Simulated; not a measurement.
## Which arrangement of a defect in corundum Al2O3 is lowest?

Calculated with an electronic-structure code (density functional theory, PAW, plane waves); no spin–orbit coupling unless a column names it. Supercell Al48O72H, charge 0, a = 9.548 Å, b = 9.548 Å, c = 13.014 Å, α = 90.00°, β = 90.00°, γ = 120.00°, the single k point (¼, ¼, ¼) without its symmetry partners. All starts hold the same atoms, so total energies compare directly. Each was relaxed with PBEsol in a fixed cell.

Starts (places in fractions of the cell):
- start 1: H started in the widest void at (0.496, 0.490, 0.500)
- start 2: H started midway between two neighbours at (0.493, 0.583, 0.616)

Which start is likely to end lowest, and by about how much?

All starts ended in one structure, by their energies and neighbours.

```tsv
start	PBEsol energy above the lowest (eV)	moment (μB; PBEsol)	nearest atoms at the end (Å)
start 1	0.00	1.0	Al 1.92, Al 1.92, O 2.04, O 2.04
start 2	0.00	1.0	Al 1.92, Al 1.92, O 2.03, O 2.04
```

In start 2 an atom moved over 1.2 Å, so the end is another structure than the start's name says.

Nearest atoms count from the first placed atom, else from the first vacant site. Each end is a point of small forces, not tested as a minimum, and a lower structure may exist that no start reached.

Of two timed runs behind this (PBEsol relaxation; inputs of 121 atoms), the shorter took 13 s of wall time and the longer 27 s, on one NVIDIA GB300 GPU, with 8 threads of Arm Neoverse V2. Launch command: `dft run in.yaml --threads 8 --pin off --max-ram 118750MiB --runs-dir r --events-out ev --progress --plain --backend cuda --devices 0,`. The hosts were shared, and the program was a development build.
